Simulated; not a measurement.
SiTe: convergence with smearing width

Input of the first run (smearing width 0.3 eV); the others differ in this setting and in those tied to it:

Contents of input.yaml:

```yaml
crystal:
  lattice:
    - [3.7679526, 0.0, 0.0]
    - [0.0, 3.7679526, 0.0]
    - [0.0, 0.0, 3.7679526]
  atoms:
    - { symbol: Si, position: [0.0, 0.0, 0.0] }
    - { symbol: Te, position: [0.5, 0.5, 0.5] }
hamiltonian:
  xc: r2scan
  pseudopotentials: { kind: paw_fr }
magnetization:
  noncollinear: true
  spin_orbit: true
kpoints:
  mp_grid: { grid: [6, 6, 6] }
scf:
  occupations: { method: gaussian, width: 0.3 }
output:
  forces: true
  stress: true
  eigenvalues: true
```

Potentials or basis: built-in PAW.

Command:

```console
$ dft run input.yaml --threads 2 --pin off --max-ram 5632MiB --backend cpu --events-out ev --progress --plain --runs-dir out
```

The cell was built by a generator and needn't be a form met in nature.

Hardware: 2 threads of Arm Neoverse V1 (shared host).

| smearing width | energy less the tightest run, at zero smearing (meV/atom) | pressure (GPa) | SCF cycles | CPU time (s) | peak memory (GiB) |
| --- | --- | --- | --- | --- | --- |
| 0.3 eV | 0.40 | -5.64 | 8 | 17 | 0.57 |
| 0.2 eV | -0.53 | -5.59 | 8 | 17 | 0.57 |
| 0.15 eV | -0.67 | -5.58 | 8 | 16 | 0.57 |
| 0.1 eV | -0.48 | -5.58 | 7 | 15 | 0.56 |
| 0.05 eV | -0.27 | -5.62 | 7 | 14 | 0.56 |
| 0.025 eV | -0.14 | -5.64 | 7 | 14 | 0.57 |
| 0.01 eV | -0.04 | -5.64 | 7 | 14 | 0.57 |
| 0.005 eV | 0.00 | -5.64 | 7 | 14 | 0.56 |

Against the tightest run, the energy stays within 1 meV/atom from 0.3 eV on; the pressure stays within 0.1 GPa from 0.3 eV on. Narrower smearing needs a denser k mesh, so at a fixed mesh the narrowest width isn't the most accurate. The tightest run that finished is the yardstick and may itself not be fully converged.

Caveat, for the tightest run too: the PAW data sets come from PBE, with cores solved anew for the run's functional, which leaves a small shift of forces and pressure.
